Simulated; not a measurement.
ZrS₂ in the CdCl2 structure, relaxed with r2SCAN+rVV10, was run in a PAW code under altered settings. All numbers are computed, without spin polarisation but where a row says otherwise.

```xyz
3
Lattice="1.8395 1.0620 5.9894 -1.8395 1.0620 5.9894 0.0000 -2.1240 5.9894" Properties=species:S:1:pos:R:3 pbc="T T T"
Zr    0.0000    0.0000    0.0000
S     0.0000    0.0000    4.5501
S     0.0000    0.0000   13.4180
```

The base run's other keys:
```yaml
kpoints:
  mp_grid: { grid: [4, 4, 4] }
hamiltonian:
  xc: hse06
scf:
  occupations: { method: fixed }
  n_extra_bands: 4
```

It takes 15 iterations with 1401 plane waves at 420 eV and 13 k points, and leaves a mean stress of +0.28 GPa. The gap over this mesh is 1.618 eV. It ran on 4 threads of Arm Neoverse N1 (shared host).

Outcomes, with energy and stress as changes against the base:
```csv
setting,outcome,ΔF (meV/atom),Δ mean stress (GPa),gap on the mesh (eV),iterations,wall time
"PBE hybrid, exx coeff 0.75, omega 0.2078 1/Å",converged,–,-2.0,3.504,26,25 s
"PBE hybrid, exx coeff 0.1, omega 0.2078 1/Å",converged,–,+0.7,1.130,14,18 s
scf.exx.ecutfock_ratio: 2,converged,0.0,0.0,1.618,15,18 s
"PBE hybrid, exx coeff 0.75, unscreened",converged,–,-2.1,5.649,25,24 s
scf.occupations: methfessel_paxton 0.5,"converged, warned",+0.3,0.0,1.618,20,20 s
```
A dash marks a value that wasn't obtained or can't be compared. Stress is positive in compression. The base took 20 s.

- PBE hybrid, exx coeff 0.75, omega 0.2078 1/Å. That is 75 % exact exchange, screened with ω = 0.2078 1/Å, against HSE06's 25 % screened at 0.208 1/Å. The mean stress moves by -2.0 GPa and the gap on the mesh by +1.886 eV (to 3.504). Totals of different functionals aren't comparable.
- PBE hybrid, exx coeff 0.1, omega 0.2078 1/Å. That is 10 % exact exchange, screened with ω = 0.2078 1/Å, against HSE06's 25 % screened at 0.208 1/Å. The mean stress moves by +0.7 GPa and the gap on the mesh by -0.487 eV (to 1.130). Totals of different functionals aren't comparable.
- PBE hybrid, exx coeff 0.75, unscreened. That is 75 % exact exchange, at all ranges, against HSE06's 25 % screened at 0.208 1/Å. The mean stress moves by -2.1 GPa and the gap on the mesh by +4.031 eV (to 5.649). Totals of different functionals aren't comparable.
- scf.occupations: methfessel_paxton 0.5. Energy, stress and gap stay within 1 meV an atom, 0.1 GPa and 0.005 eV of the base. The term −TS is +2.5 meV an atom, of a sign that arises since this scheme's broadening is partly negative. Warned: smearing energy in gap.

Within 1 meV an atom, 0.1 GPa and 0.005 eV of the base stay: scf.exx.ecutfock_ratio: 2; scf.occupations: methfessel_paxton 0.5.

The stress of a hybrid is loosely converged in these runs.

The meshes of the hybrids are coarse, so their gaps aren't converged to the digits shown.
